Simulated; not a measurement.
Theory: DFT PBE, scalar-relativistic, plane waves, PAW. All cells share a 420 eV cutoff and Γ-centred k meshes spaced at most about 0.3 Å⁻¹ (about 0.25 or finer for metals, 2π included). Spin is collinear in cells that carry moments; the others ran without spin or lost their moments.

The zero of energy is the elements' standard structures at the same level; no fitted shifts are applied.

These are static total energies at zero pressure. The comparison covers the computed candidates alone. No dispersion correction is applied, so the spacing and binding between layers, chains or molecules are poorly described. An odd number of electrons in the primitive cell allows no gap without spin; a larger cell or a magnetic state could open one. No Hubbard U is applied to the 3d shell of V. The reference form of S is held partly by dispersion forces, which this level lacks.

A search for VMo2S6 gave 5 distinct relaxed structures. Coordination counts S atoms around Mo and V (those within 1.25 times the shortest such distance or 1.15 times the sum of covalent radii). Cells relaxed within their symmetry can be saddle points.

Question: Which structure of VMo2S6 came out lowest?

Answer: The one with space group P-62m (No. 189), reached from: V/Mo ordered on a cell of MoS2. It has a = 5.532 Å, c = 7.301 Å, 21.5 Å³/atom, no gap on the mesh. V has 6 S at 2.36 Å and 6 Mo at 3.19 Å; around Mo lie 6 S at 2.41 Å, 3 Mo at 3.19 Å and 3 V at 3.19 Å; around S lie 1 V at 2.36 Å and 2 Mo at 2.41 Å. Its energy over the elements is −0.87 eV/atom. A negative formation energy is needed for stability but isn't enough: competing phases decide. An observed structure of this formula, if there is one, may be missing.

```cif
data_structure
_symmetry_space_group_name_H-M 'P-62m'
_symmetry_Int_Tables_number 189
_cell_length_a 5.5323
_cell_length_b 5.5323
_cell_length_c 7.3013
_cell_angle_alpha 90.000
_cell_angle_beta 90.000
_cell_angle_gamma 120.000
_cell_volume 193.53
loop_
_atom_site_label
_atom_site_type_symbol
_atom_site_symmetry_multiplicity
_atom_site_Wyckoff_symbol
_atom_site_fract_x
_atom_site_fract_y
_atom_site_fract_z
_atom_site_occupancy
V1 V 1 a 0.00000 0.00000 0.00000 1
Mo1 Mo 2 c 0.66667 0.33333 0.00000 1
S1 S 6 i 0.00000 0.32653 0.20861 1
```

Question: How much higher is the P-3m1 structure with 21.7 Å³/atom and coordination V 6, Mo 6 (reached from: V/Mo ordered on a cell of VS2)?

Answer: 170 meV/atom. It has no gap on its mesh. It has parallel moments up to 0.2 μB.

Question: How much higher is the P-31m structure with 20.3 Å³/atom and coordination V 6, Mo 6 (reached from: V and Mo ordered on cadmium iodide sites)?

Answer: 156 meV/atom. It has no gap on its mesh.

Some structure types and database cells were kept out of the candidates from the start, so a known form may be missing.
